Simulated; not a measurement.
Start of a relaxation of SiF5:

```yaml
crystal:
  lattice:
    - [5.40000, 0.00000, 0.00000]
    - [-2.70000, 4.67654, 0.00000]
    - [0.00000, 0.00000, 6.00000]
  atoms:
    - { symbol: Si, position: [0.33333, 0.66667, 0.25000] }
    - { symbol: Si, position: [0.66667, 0.33333, 0.75000] }
    - { symbol: F, position: [0.67600, 0.83800, 0.25000] }
    - { symbol: F, position: [0.16200, 0.32400, 0.25000] }
    - { symbol: F, position: [0.16200, 0.83800, 0.25000] }
    - { symbol: F, position: [0.33333, 0.66667, 0.97500] }
    - { symbol: F, position: [0.33333, 0.66667, 0.52500] }
    - { symbol: F, position: [0.83800, 0.67600, 0.75000] }
    - { symbol: F, position: [0.83800, 0.16200, 0.75000] }
    - { symbol: F, position: [0.32400, 0.16200, 0.75000] }
    - { symbol: F, position: [0.66667, 0.33333, 0.47500] }
    - { symbol: F, position: [0.66667, 0.33333, 0.02500] }
```

These are results of an electronic-structure code, DFT PBE, scalar-relativistic, plane waves, PAW, not measurements. Cutoff 420 eV, Gaussian smearing, Γ-centred meshes. Cell and atoms relax first on a coarse mesh, the cell is then made exact in the group found at 0.06 to 0.08 Å, and last on a converged mesh; the steps can't lower the symmetry of their start. No spin polarisation.

A guess keeps its type if space group and coordination stay and the shape of the cell changes little (axis ratios within about 15 %, angles within 6°); the volume may change.

Q: Does it keep its structure type, or change into something else?

A: It keeps its type. The symmetry stays P6_3/mmc (No. 194). The volume per atom grows by 52.6 %, from 12.6 to 19.3 Å³. The shortest distance goes from 1.60 Å (Si–F) to 1.62 Å (Si–F). The ratio c/a of the conventional cell changes by a factor of 1.10. Counting neighbours within 15 % of an atom's shortest distance, the start has F 1, Si 5 and the end F 1, Si 5.

Energies over the elements count from the elements' standard structures at the same level (F₂ as a molecule), with no fitted energy shifts.

Q: At what energy does it end?

A: −2.42 eV/atom.

The last run used a 6×6×4 mesh (in the run's order of axes) for its 12-atom cell and Gaussian smearing of 0.10 eV. No dispersion correction is applied, so the spacing and binding between layers, chains or molecules are poorly described. The cell is a metal run without spin; a magnetic state may lie lower. Symmetry constrained the relaxation, so the result can be a saddle point. Another cell of the same search, in P1, lies 204 meV/atom lower, so this cell isn't the stable form at this level.

Wall-clock times with 12 atoms in the input, where recorded: PBE single point (2 runs), 7.8 to 8 s each; PBE cell relaxation (4 runs), 14 s to 8.3 min each. They ran on one thread of AMD EPYC 9R45 (Zen 5). Launch command: `dft run input.yaml --threads 1 --pin off --max-ram 2560MiB --backend cpu --events-out ev --progress --plain --runs-dir out`. The times give a sense of scale, and aren't a controlled comparison. The hosts were shared, so the times are rough. The program was a development build.
